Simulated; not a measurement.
These are results of DFT PBE, scalar-relativistic, plane waves, PAW, not measurements. Settings: cutoff 420 eV, Γ-centred meshes spaced at most about 0.3 Å⁻¹, and about 0.25 Å⁻¹ or finer for metals (2π included), Gaussian smearing. Spin is collinear in cells that carry moments; the others ran without spin or lost their moments.

Temperature and zero-point effects are left out.

Problem. Order these relaxed structures of HfTi₂S₄ by energy, lowest first, with the energy over the lowest of them.
A.
(no moments)
Space group P-3m1 (No. 164). a = 3.366 Å, b = 3.366 Å, c = 12.910 Å, α = 90.00°, β = 90.00°, γ = 120.00°
```
atom  site  symmetry       x       y       z
  Hf    1a      -3m. 0.0000  0.0000  0.0000
  Ti    2c       3m. 0.0000  0.0000  0.7368
   S    2d       3m. 0.6667  0.3333  0.8656
   S    2d       3m. 0.6667  0.3333  0.3714
```

B.
(no moments)
Space group C2/m (No. 12). a = 13.381 Å, b = 3.435 Å, c = 6.192 Å, α = 90.00°, β = 116.47°, γ = 90.00°
| atom | site | symmetry | x | y | z |
| --- | --- | --- | --- | --- | --- |
| Hf | 2a | 2/m | 0.0000 | 0.0000 | 0.0000 |
| Ti | 4i | m | 0.2443 | 0.5000 | 0.6981 |
| S | 4i | m | 0.3836 | 0.5000 | 0.5469 |
| S | 4i | m | 0.1391 | 0.5000 | 0.9755 |

C.
(parallel moments up to 0.6 μB)
Space group Cm (No. 8). a = 13.538 Å, b = 3.433 Å, c = 6.108 Å, α = 90.00°, β = 116.79°, γ = 90.00°
```json
{"atom": "Hf", "site": "2a", "symmetry": "m", "x": "0.7449", "y": "0.0000", "z": "0.7291"}
{"atom": "Ti", "site": "2a", "symmetry": "m", "x": "0.7544", "y": "0.5000", "z": "0.2737"}
{"atom": "Ti", "site": "2a", "symmetry": "m", "x": "0.9999", "y": "0.0000", "z": "0.9948"}
{"atom": "S", "site": "2a", "symmetry": "m", "x": "0.8793", "y": "0.0000", "z": "0.5465"}
{"atom": "S", "site": "2a", "symmetry": "m", "x": "0.6175", "y": "0.5000", "z": "0.4384"}
{"atom": "S", "site": "2a", "symmetry": "m", "x": "0.6282", "y": "0.0000", "z": "0.9698"}
{"atom": "S", "site": "2a", "symmetry": "m", "x": "0.8757", "y": "0.5000", "z": "0.0478"}
```

Solution. C (0 meV/atom), B (12 meV/atom), A (89 meV/atom). Counting S atoms around Hf and Ti (those within 1.25 times the shortest such distance or 1.15 times the sum of covalent radii): C has Hf 6, Ti 6; B has Hf 6, Ti 6; A has Hf 6, Ti 6. All come from invented guesses.

The k mesh leaves some 4 meV/atom of noise in the energy of each metallic cell. Weakly bound directions are ill-defined at this level, which has no dispersion term (P-3m1), and this can change margins and order among such cells. These runs have no spin–orbit coupling, which can matter for Hf. The magnetic state reached may not be the lowest. Cells relaxed within their symmetry can be saddle points. Some candidate types were left out of the draw beforehand, so a known form may be missing.
